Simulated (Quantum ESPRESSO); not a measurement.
# AlN (F-43m): phonons by linear response

How does AlN (F-43m) vibrate, and is this structure a minimum?

Calculated with Quantum ESPRESSO 7.5; DFT PBE, scalar-relativistic, plane waves, PseudoDojo norm-conserving pseudopotentials.

### Step 1. Starting point

Symmetry: F-43m, No. 216, cubic system. Conventional cell: a = 4.368 Å, b = 4.368 Å, c = 4.368 Å, α = 90.00°, β = 90.00°, γ = 90.00°. Nearest to Al lie 4 N at 1.89 Å. N has 4 Al at 1.89 Å nearest. Farther neighbours and most contacts between anions are not listed.

### Step 2. A first look

Before anything dear is run, a loose run with smearing shows whether this is a metal and how far the cell is from rest.

The input, probe.in:

```
&control
   calculation = 'scf'
   prefix = 'x'
   outdir = './tmp'
   pseudo_dir = './pseudo'
   tprnfor = .true.
   tstress = .true.
   verbosity = 'high'
/
&system
   ibrav = 2
   celldm(1) = 8.25429937
   nat = 2
   ntyp = 2
   ecutwfc = 92.0
   occupations = 'smearing'
   smearing = 'gaussian'
   degauss = 0.01
/
&electrons
   conv_thr = 1.0d-07
   mixing_beta = 0.7
   electron_maxstep = 100
/
ATOMIC_SPECIES
 Al     26.9815  Al.upf
 N      14.0070  N.upf
ATOMIC_POSITIONS crystal
 Al     0.000000000   0.000000000   0.000000000
 N      0.750000000   0.750000000   0.750000000
K_POINTS automatic
 8 8 8 0 0 0
```

Run with:

```console
OMP_NUM_THREADS=1 mpirun -n 4 pw.x -nk 4 -in probe.in > probe.out
```

Log:

```text
[banners, grids, parts of the stress and lines that vanish by symmetry left out]
Program PWSCF v.7.5
     bravais-lattice index     =            2
     lattice parameter (alat)  =       8.2543  a.u.
[...]
kinetic-energy cutoff     =      92.0000  Ry
     charge density cutoff     =     368.0000  Ry
     scf convergence threshold =      1.0E-07
[...]
Exchange-correlation= PBE
                           (   1   4   3   4   0   0   0)
[...]
24 Sym. Ops. (no inversion) found
[...]
(     0          1          0      )
                  (     0          0          1      )
[...]
(  0.0000000  1.0000000  0.0000000 )
                  (  0.0000000  0.0000000  1.0000000 )
[...]
(     1          0         -1      )
                  (     0          0         -1      )
[...]
(  0.0000000  1.0000000  0.0000000 )
[...]
(    -1          0          1      )
                  (    -1          0          0      )
[...]
(  0.0000000  0.0000000  1.0000000 )
                  (  0.0000000 -1.0000000  0.0000000 )
[...]
number of k points=    29  Gaussian smearing, width (Ry)=  0.0100
[...]
End of self-consistent calculation
[...]
the Fermi energy is     9.4075 ev
!    total energy              =     -25.58524788 Ry
[...]
convergence has been achieved in   9 iterations
[...]
atom    1 type  1   force =     0.00000000    0.00000000   -0.00000000
     atom    2 type  2   force =     0.00000000    0.00000000    0.00000000
[...]
Total force =     0.000000     Total SCF correction =     0.000000
[...]
total   stress  (Ry/bohr**3)                   (kbar)     P=       45.09
[...]
XML data file, charge density, pseudopotentials, collected wavefunctions

   JOB DONE.
```

Wall time 3.1 s (4 MPI ranks of Arm Neoverse V1, shared host).

Read from the output:

| Property | Result |
| --- | --- |
| volume per atom | 10.42 Å³ |
| pressure | 4.509 GPa |
| gap on the k-mesh | 3.325 eV |

A gap of 3.3 eV opens on this mesh, so the crystal is taken as an insulator; the start stands at 4.5 GPa.

### Step 3. Relaxing the cell and atoms

The relaxation runs at a cutoff a fifth above that of the response, since stress converges more slowly with the basis than frequencies do. Forces and stress are brought to rest with tight thresholds.

The input, relax.in:

```
&control
   calculation = 'vc-relax'
   prefix = 'x'
   outdir = './tmp'
   pseudo_dir = './pseudo'
   tprnfor = .true.
   tstress = .true.
   forc_conv_thr = 2.0d-05
   etot_conv_thr = 1.0d-07
   nstep = 40
/
&system
   ibrav = 2
   celldm(1) = 8.25429937
   nat = 2
   ntyp = 2
   ecutwfc = 110
   occupations = 'fixed'
   nbnd = 6
/
&electrons
   conv_thr = 1.0d-11
   mixing_beta = 0.7
   electron_maxstep = 100
/
&ions
/
&cell
   press_conv_thr = 0.2
/
ATOMIC_SPECIES
 Al     26.9815  Al.upf
 N      14.0070  N.upf
ATOMIC_POSITIONS crystal
 Al     0.000000000   0.000000000   0.000000000
 N      0.750000000   0.750000000   0.750000000
K_POINTS automatic
 10 10 10 0 0 0
```

Run with:

```console
OMP_NUM_THREADS=1 mpirun -n 4 pw.x -nk 4 -in relax.in > relax.out
```

Log:

```text
[banners, grids, parts of the stress and lines that vanish by symmetry left out]
[banner, memory and clock lines left out]
Program PWSCF v.7.5

[...]
kinetic-energy cutoff     =     110.0000  Ry
     charge density cutoff     =     440.0000  Ry
     scf convergence threshold =      1.0E-11
[...]
energy convergence thresh.=      1.0E-07
     force convergence thresh. =      2.0E-05
     press convergence thresh. =      2.0E-01
     Exchange-correlation= PBE
                           (   1   4   3   4   0   0   0)
[...]
24 Sym. Ops. (no inversion) found
[...]
number of k points=    47
[...]
End of self-consistent calculation
[...]
highest occupied, lowest unoccupied level (ev):     6.9567   10.2812
!    total energy              =     -25.58530883 Ry
[...]
convergence has been achieved in  13 iterations
[...]
atom    1 type  1   force =     0.00000000    0.00000000   -0.00000000
     atom    2 type  2   force =     0.00000000   -0.00000000    0.00000000
     Total force =     0.000000     Total SCF correction =     0.000000
[...]
total   stress  (Ry/bohr**3)                   (kbar)     P=       44.64
[...]
number of bfgs steps    =   0
[...]
CELL_PARAMETERS (alat=  8.25429937)
[...]
ATOMIC_POSITIONS (crystal)
Al              -0.0000000000        0.0000000000        0.0000000000
N                0.7500000000        0.7500000000        0.7500000000
[...]
New effective cutoffs (rho, wfc):  431.48  108.35
[...]
End of self-consistent calculation
[...]
highest occupied, lowest unoccupied level (ev):     6.7234   10.0356
!    total energy              =     -25.58577756 Ry
[...]
convergence has been achieved in   8 iterations
[...]
atom    1 type  1   force =     0.00000000    0.00000000    0.00000000
     atom    2 type  2   force =    -0.00000000    0.00000000   -0.00000000
     Total force =     0.000000     Total SCF correction =     0.000000
[...]
total   stress  (Ry/bohr**3)                   (kbar)     P=       -1.02
[...]
number of bfgs steps    =   1
[...]
CELL_PARAMETERS (alat=  8.25429937)
[...]
ATOMIC_POSITIONS (crystal)
Al              -0.0000000000        0.0000000000       -0.0000000000
N                0.7500000000        0.7500000000        0.7500000000
[...]
New effective cutoffs (rho, wfc):  431.62  108.39
[...]
End of self-consistent calculation
[...]
highest occupied, lowest unoccupied level (ev):     6.7287   10.0411
!    total energy              =     -25.58577782 Ry
[...]
convergence has been achieved in   8 iterations
[...]
atom    1 type  1   force =    -0.00000000   -0.00000000    0.00000000
     atom    2 type  2   force =     0.00000000    0.00000000   -0.00000000
     Total force =     0.000000     Total SCF correction =     0.000000
[...]
total   stress  (Ry/bohr**3)                   (kbar)     P=       -0.04
[...]
number of bfgs steps    =   2
[...]
small trust_radius: resetting bfgs history
[...]
CELL_PARAMETERS (alat=  8.25429937)
[...]
ATOMIC_POSITIONS (crystal)
Al               0.0000000000        0.0000000000       -0.0000000000
N                0.7500000000        0.7500000000        0.7500000000
[...]
New effective cutoffs (rho, wfc):  431.63  108.39
[...]
End of self-consistent calculation
[...]
highest occupied, lowest unoccupied level (ev):     6.7289   10.0413
!    total energy              =     -25.58577782 Ry
[...]
convergence has been achieved in   6 iterations
[...]
atom    1 type  1   force =    -0.00000000   -0.00000000    0.00000000
     atom    2 type  2   force =     0.00000000   -0.00000000    0.00000000
     Total force =     0.000000     Total SCF correction =     0.000000
[...]
total   stress  (Ry/bohr**3)                   (kbar)     P=       -0.00
[...]
bfgs converged in   4 scf cycles and   3 bfgs steps
[...]
End of BFGS Geometry Optimization
     Final enthalpy           =     -25.5857778248 Ry
     File ./tmp/x.bfgs deleted, as requested
[...]
CELL_PARAMETERS (alat=  8.25429937)
[...]
ATOMIC_POSITIONS (crystal)
Al               0.0000000000        0.0000000000       -0.0000000000
N                0.7500000000        0.7500000000        0.7500000000
[...]
Final scf calculation at the relaxed structure.
[...]
kinetic-energy cutoff     =     110.0000  Ry
     charge density cutoff     =     440.0000  Ry
     scf convergence threshold =      1.0E-13
[...]
press convergence thresh. =      2.0E-01
     Exchange-correlation= PBE
                           (   1   4   3   4   0   0   0)
[...]
24 Sym. Ops. (no inversion) found
[...]
number of k points=    47
[...]
c_bands:  1 eigenvalues not converged
[...]
End of self-consistent calculation
[...]
highest occupied, lowest unoccupied level (ev):     6.7289   10.0413
!    total energy              =     -25.58578205 Ry
[...]
convergence has been achieved in  17 iterations
[...]
atom    1 type  1   force =     0.00000000    0.00000000   -0.00000000
     atom    2 type  2   force =    -0.00000000    0.00000000   -0.00000000
     Total force =     0.000000     Total SCF correction =     0.000000
[...]
total   stress  (Ry/bohr**3)                   (kbar)     P=        0.01
[...]
XML data file, charge density, pseudopotentials, collected wavefunctions
```

Wall time 21 s (4 MPI ranks).

Step by step:

| step | energy less that of the first step (eV) | largest force (eV/Å) | pressure (GPa) | volume (Å³) |
| --- | --- | --- | --- | --- |
| 1 | 0.0000 | 0.0000 | 4.46 | 20.83 |
| 2 | -0.0064 | 0.0000 | -0.10 | 21.31 |
| 3 | -0.0064 | 0.0000 | 0.00 | 21.30 |
| 4 | -0.0064 | 0.0000 | 0.00 | 21.30 |
| 5 | -0.0064 | 0.0000 | 0.00 | 21.30 |

| conventional cell, symmetrised | before | after | change |
| --- | --- | --- | --- |
| a (Å) | 4.368 | 4.400 | +0.7 % |
| b (Å) | 4.368 | 4.400 | +0.7 % |
| c (Å) | 4.368 | 4.400 | +0.7 % |
| volume (Å³/atom) | 10.42 | 10.65 | +2.2 % |

The relaxed structure:

```
Al N
1.0
    -2.20017    0.00000    2.20017
     0.00000    2.20017    2.20017
    -2.20017    2.20017    0.00000
Al N
1 1
Cartesian
  0.0000 0.0000 0.0000
  -3.3003 3.3003 3.3003
```

The last row of the table of steps is pw.x's closing run on a basis chosen anew for the final cell, so its energy can jump.

Numbers from this step:

| Item | Value |
| --- | --- |
| volume per atom | 10.65 Å³ |
| pressure | 0.001 GPa |
| gap on the k-mesh | 3.312 eV |

The volume changes by +2.2 % from the cell with which this run began.

### Step 4. Self-consistent run for the response

Perturbation theory inherits every error of the wavefunctions, so the threshold is set near the limit of the arithmetic. With a gap, occupations are fixed, which also allows the response to an electric field.

The input, scf.in:

```
&control
   calculation = 'scf'
   prefix = 'x'
   outdir = './tmp'
   pseudo_dir = './pseudo'
   tprnfor = .true.
   tstress = .true.
/
&system
   ibrav = 2
   celldm(1) = 8.31544116
   nat = 2
   ntyp = 2
   ecutwfc = 92.0
   occupations = 'fixed'
   nbnd = 6
/
&electrons
   conv_thr = 1.0d-12
   mixing_beta = 0.7
   electron_maxstep = 100
/
ATOMIC_SPECIES
 Al     26.9815  Al.upf
 N      14.0070  N.upf
ATOMIC_POSITIONS crystal
 Al     0.000000000   0.000000000   0.000000000
 N      0.750000000   0.750000000   0.750000000
K_POINTS automatic
 12 12 12 0 0 0
```

Run with:

```console
OMP_NUM_THREADS=1 mpirun -n 4 pw.x -nk 4 -in scf.in > scf.out
```

Log:

```text
[banners, grids, parts of the stress and lines that vanish by symmetry left out]
[banner, memory and clock lines left out]
Program PWSCF v.7.5

[...]
kinetic-energy cutoff     =      92.0000  Ry
     charge density cutoff     =     368.0000  Ry
     scf convergence threshold =      1.0E-12
[...]
Exchange-correlation= PBE
                           (   1   4   3   4   0   0   0)
[...]
24 Sym. Ops. (no inversion) found
[...]
number of k points=    72
[...]
End of self-consistent calculation
[...]
highest occupied, lowest unoccupied level (ev):     6.7289   10.0413
!    total energy              =     -25.58573115 Ry
[...]
convergence has been achieved in  16 iterations
[...]
atom    1 type  1   force =     0.00000000    0.00000000    0.00000000
     atom    2 type  2   force =     0.00000000   -0.00000000    0.00000000
     Total force =     0.000000     Total SCF correction =     0.000000
[...]
total   stress  (Ry/bohr**3)                   (kbar)     P=        0.18
[...]
XML data file, charge density, pseudopotentials, collected wavefunctions
```

The job ended after 7.6 s (4 MPI ranks).

Read from the output:

```yaml
pressure: 0.018 GPa
```

The cell stands at 0.018 GPa, close enough for phonons.

(Continued in part 2 of 5.)

[Host names and launcher messages were left out of these logs when they were recorded.]

[Logs are printed without paths, hosts, clocks, repeated set-up lines and the standing remarks that a program may print on its own settings, such as how far it seeks lower states.]

[Hosts, paths, dates, database ids (printed as entryN), source tags and the programs' standing remarks are cut or masked in the printed files.]
